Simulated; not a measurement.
## Two states of IrRuF6

```yaml
crystal:
  lattice:
    - [4.90998, 0.00000, 0.00000]
    - [-2.37928, 4.40336, 0.00000]
    - [0.00000, 0.00000, 20.45532]
  atoms:
    - { symbol: Ru, position: [0.33876, 0.58856, 0.46986] }
    - { symbol: F, position: [0.02780, 0.31234, 0.52964] }
    - { symbol: F, position: [0.65065, 0.56333, 0.53571] }
    - { symbol: F, position: [0.42074, 0.93869, 0.53267] }
    - { symbol: F, position: [0.70702, 0.91148, 0.41554] }
    - { symbol: F, position: [0.09996, 0.64901, 0.42642] }
    - { symbol: F, position: [0.36371, 0.32300, 0.41806] }
    - { symbol: Ir, position: [0.66948, 0.30346, 0.58446] }
```

Single point with r2SCAN, dipole correction along c with an applied field of -0.1 V/Å. Cutoff 500 eV, PAW datasets, 4×4×1 Γ-centred k mesh, fermi-dirac filling (width 0.1 eV).

State A: Ru1 up, Ir8 up (collinear spin). State B: Ru1 up, Ir8 down (collinear spin).

Q: Compare the two self-consistent states.

A: State B is lower by 3.8 meV an atom at zero smearing; in free energy at this smearing B lies -2.4 meV an atom from A. So small a gap isn't resolved on this mesh where a state is a metal.

| state | free energy (meV/atom) | largest moment in a small sphere (μB) | net moment (μB/cell) | gap on mesh (eV) | pressure (GPa) | largest force (eV/Å) |
| --- | --- | --- | --- | --- | --- | --- |
| A | 2.4 | 1.02 | 4.06 | metal | 5.3 | 10.97 |
| B | 0.0 | 0.96 | 0.99 | 0.03 (under the smearing) | 5.2 | 11.10 |

Origin: a slab in vacuum, so it need not be a known compound. Caveats: the exchange-correlation potential is rough where the density is thin; the k mesh is coarse if the cell is a metal; atoms or cell far from equilibrium; stress is the mean over slab and vacuum.

Timing: of two timed runs behind this (inputs of 8 atoms), the shorter took 2.5 min of wall time and the longer 2.6 min, on 2 threads (processor not recorded). The program was a development build.
